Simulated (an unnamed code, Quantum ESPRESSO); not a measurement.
# LiH (Fm-3m): phonons by linear response, part 3 of 5

How does LiH (Fm-3m) vibrate, and is this structure a minimum?

Quantum ESPRESSO 7.5; DFT LDA, scalar-relativistic, plane waves, PseudoDojo norm-conserving pseudopotentials.

So far, mean static dielectric tensor (ions relaxed, fixed cell): step 9 (zone-centre analysis) 14.4. The relaxed cell has a = 3.909 Å (conventional setting).

The database entry behind the starting cell differs from later determinations by our own check (the deuteride, about 0.2 % short), so it need not match the best structure at ambient conditions.

### Step 10. Sum rules set otherwise: a sum rule for molecules or wires on a crystal

This rule also removes rotations, which suits molecules and not a crystal; it is tried to see the harm.

The input, dynmat.in:

```
&input
   fildyn = 'x.dyn1'
   asr = 'zero-dim'
   fileig = 'dynmat.eig'
   lperm = .true.
/
```

Launch:

```sh
> dynmat.x -in dynmat.in > dynmat.out
```

Numbers of over 12 decimals in the logs are rounded to 6 here.

The log of the run:

```text
[banner, memory and clock lines left out]
Program DYNMAT v.7.5

     Reading Dynamical Matrix from file x.dyn1
     ...Force constants read
     ...epsilon and Z* read
     Acoustic Sum Rule: || Z*(ASR) - Z*(orig)|| =    2.054175E+00
     Acoustic Sum Rule: ||dyn(ASR) - dyn(orig)||=    7.899938E-02
     A direction for q was not specified:TO-LO splitting will be absent

     Polarizability (A^3 units)
     multiply by 0.427980 for Clausius-Mossotti correction
         4.765786   -0.000000   -0.000000
        -0.000000    4.765786    0.000000
        -0.000000    0.000000    4.765786

     IR activities are in (D/A)^2/amu units

# mode   [cm-1]    [THz]      IR
    1     -0.00   -0.0000    0.0000
    2     -0.00   -0.0000    0.0000
    3      0.00    0.0000    0.0000
    4      0.00    0.0000    0.0000
    5      0.00    0.0000    0.0000
    6    647.51   19.4119   27.6517

Electronic dielectric permittivity tensor (relative, adimensional)
         5.009672   -0.000000   -0.000000
        -0.000000    5.009672    0.000000
        -0.000000    0.000000    5.009672

 ... with zone-center polar mode contributions
         8.148896   -3.139224   -3.139224
        -3.139224    8.148896    3.139224
        -3.139224    3.139224    8.148896
```

The run ended normally, but on settings that are not sound.

The fault: a sum rule for molecules or wires on a crystal; 2 optical modes are projected out to zero frequency, as if they were rotations, and the static dielectric tensor is spoilt.

For a crystal the rule has to be 'simple' or 'crystal'.

Zone-centre frequencies as printed; negative means imaginary. Modes:

```tsv
mode	frequency (cm⁻¹)
1	0
2	0
3	0
4	0
5	0
6	647.5
```

### Step 11. Sum rules set otherwise (asr crystal)

The rule can be imposed in more than one way; the choices should agree where the raw error is small.

The input, dynmat.in:

```
&input
   fildyn = 'x.dyn1'
   asr = 'crystal'
   fileig = 'dynmat.eig'
   lperm = .true.
/
```

Launch:

```sh
> dynmat.x -in dynmat.in > dynmat.out
```

The log of the run:

```text
[banner, memory and clock lines left out]
Program DYNMAT v.7.5

     Reading Dynamical Matrix from file x.dyn1
     ...Force constants read
     ...epsilon and Z* read
     Acoustic Sum Rule: || Z*(ASR) - Z*(orig)|| =    9.193184E-04
     Acoustic Sum Rule: ||dyn(ASR) - dyn(orig)||=    2.855035E-06
     A direction for q was not specified:TO-LO splitting will be absent

     Polarizability (A^3 units)
     multiply by 0.427980 for Clausius-Mossotti correction
         4.765786   -0.000000   -0.000000
        -0.000000    4.765786    0.000000
        -0.000000    0.000000    4.765786

     IR activities are in (D/A)^2/amu units

# mode   [cm-1]    [THz]      IR
    1     -0.00   -0.0000    0.0000
    2      0.00    0.0000    0.0000
    3      0.00    0.0000    0.0000
    4    647.51   19.4119   27.6517
    5    647.51   19.4119   27.6517
    6    647.51   19.4119   27.6517

Electronic dielectric permittivity tensor (relative, adimensional)
         5.009672   -0.000000   -0.000000
        -0.000000    5.009672    0.000000
        -0.000000    0.000000    5.009672

 ... with zone-center polar mode contributions
        14.427345   -0.000000   -0.000000
        -0.000000   14.427345    0.000000
        -0.000000    0.000000   14.427345
```

Zone-centre frequencies as printed; negative means imaginary. Modes:

```tsv
mode	frequency (cm⁻¹)
1	0
2	0
3	0
4	647.5
5	647.5
6	647.5
```

Against the first rule no mode moves by more than 0.1 cm⁻¹.

### Step 12. Modes along a direction of q (1 0 0)

A longitudinal polar mode sets up a macroscopic field that stiffens it; the term hangs on the direction from which q goes to zero.

The input, dynmat.in:

```
&input
   fildyn = 'x.dyn1'
   asr = 'simple'
   fileig = 'dynmat.eig'
   q(1) = 1.0
   q(2) = 0.0
   q(3) = 0.0
/
```

Launch:

```sh
> dynmat.x -in dynmat.in > dynmat.out
```

The log of the run:

```text
[banner, memory and clock lines left out]
Program DYNMAT v.7.5

     Reading Dynamical Matrix from file x.dyn1
     ...Force constants read
     ...epsilon and Z* read

     Polarizability (A^3 units)
     multiply by 0.427980 for Clausius-Mossotti correction
         4.765786   -0.000000   -0.000000
        -0.000000    4.765786    0.000000
        -0.000000    0.000000    4.765786

     IR activities are in (D/A)^2/amu units

# mode   [cm-1]    [THz]      IR
    1     -0.00   -0.0000    0.0000
    2     -0.00   -0.0000    0.0000
    3      0.00    0.0000    0.0000
    4    647.51   19.4118   27.6517
    5    647.51   19.4118   27.6517
    6   1098.84   32.9425   27.6517
```

This step gave:

```
highest mode moved by the LO-TO term : 1099 cm⁻¹
```

Zone-centre frequencies as printed; negative means imaginary. Modes:

```tsv
mode	frequency (cm⁻¹)
1	0
2	0
3	0
4	647.5
5	647.5
6	1099
```

The field moves one mode, from 648 to 1099 cm⁻¹; the others stay.

### Step 13. The dispersion under another sum rule (asr crystal)

The sum rule corrects the force constants themselves, so it can shift branches at any wavevector, low ones most.

The input, matdyn.in:

```
&input
   asr = 'crystal'
   flfrc = 'x.fc'
   flfrq = 'x.freq'
   flvec = 'x.modes'
   q_in_band_form = .true.
   q_in_cryst_coord = .true.
/
8
  0.0000000   0.0000000   0.0000000   8  ! GAMMA
 -0.0000000   0.5000000   0.5000000   8  ! X
 -0.0000000   0.6250000   0.3750000   1  ! U
 -0.3750000   0.3750000   0.0000000   8  ! K
  0.0000000   0.0000000   0.0000000   8  ! GAMMA
  0.0000000   0.5000000   0.0000000   8  ! L
 -0.2500000   0.5000000   0.2500000   8  ! W
 -0.0000000   0.5000000   0.5000000   1  ! X
```

Launch:

```sh
> matdyn.x -in matdyn.in > matdyn.out
```

The log of the run:

```text
[banner, memory and clock lines left out]
Program MATDYN v.7.5

 mass for atomic type   1 not given; uses mass from file x.fc
 mass for atomic type   2 not given; uses mass from file x.fc
 Norm of the difference between old and new effective charges:    9.43e-18

 Norm of the difference between old and new force-constants:   3.56879e-07
```

At the labelled points the branches move by no more than 0.2 cm⁻¹.

### Step 14. A changed mass

Force constants don't depend on the masses, so an isotope effect costs no new response.

The input, matdyn.in:

```
&input
   asr = 'simple'
   flfrc = 'x.fc'
   flfrq = 'x.freq'
   flvec = 'x.modes'
   q_in_band_form = .true.
   q_in_cryst_coord = .true.
   amass(1) = 6.94
   amass(2) = 2.016
/
8
  0.0000000   0.0000000   0.0000000   8  ! GAMMA
 -0.0000000   0.5000000   0.5000000   8  ! X
 -0.0000000   0.6250000   0.3750000   1  ! U
 -0.3750000   0.3750000   0.0000000   8  ! K
  0.0000000   0.0000000   0.0000000   8  ! GAMMA
  0.0000000   0.5000000   0.0000000   8  ! L
 -0.2500000   0.5000000   0.2500000   8  ! W
 -0.0000000   0.5000000   0.5000000   1  ! X
```

Launch:

```sh
> matdyn.x -in matdyn.in > matdyn.out
```

The log of the run:

```text
[banner, memory and clock lines left out]
Program MATDYN v.7.5
```

Matdyn.x, sum rule simple. Phonon branches along the path, in cm⁻¹:

```tsv
point	branch 1	branch 2	branch 3	branch 4	branch 5	branch 6
Γ	0	0	0	486	486	825
halfway	254	254	356	555	555	783
X	334	334	450	614	614	741
halfway	334	358	444	613	636	732
U	332	411	423	609	681	704
jump to K	332	411	423	609	681	704
halfway	238	282	390	579	580	791
Γ	0	0	0	486	486	825
halfway	214	214	354	565	565	813
L	299	299	540	590	590	762
halfway	321	353	486	603	636	735
W	374	402	402	646	679	679
halfway	354	358	437	632	635	723
X	334	334	450	614	614	741
```

The phonon branches as a text plot (rows in cm⁻¹):

```
    808 |*****                  ***************
    773 |     ****            **               *****
    739 |         *******   **                      ***      ****
    705 |                ***                           *** **
    670 |                ***                            *****
    636 |             ***   **                       ***********
    601 |         **************               *********        *
    567 |     ****              ***         ***
    533 |  ***                     **      *    *****
    498 |**                          ******    *     **
    464 |            **     **                         *       **
    430 |         ***  *****  **             **         ** ****
    395 |       **       ***    *                       *****
    361 |     **       **   **              *         *********
    326 |         **********  ** **                 ****       **
    292 |    *  **          *****          *    *****
    258 |     **                             ***
    223 |    *                  *****       *
    189 |  **                    **      ***
    155 |  **                      **
    120 | *                          *   **
     86 | *                          *  *
     52 |                               *
     17 |*                            **
         Γ           X  U|K            Γ         L        W     X
```

The top of the path falls from 1104 to 825 cm⁻¹, a ratio of 0.75; a mode of that atom alone would give 0.71.

(Part 3 of 5 ends here.)

[Host names and launcher messages were left out of these logs when they were recorded.]

[Logs are printed without paths, hosts, clocks, repeated set-up lines and the standing remarks that a program may print on its own settings, such as how far it seeks lower states.]

[Hosts, paths, dates, database ids (printed as entryN), source tags and the programs' standing remarks are cut or masked in the printed files.]
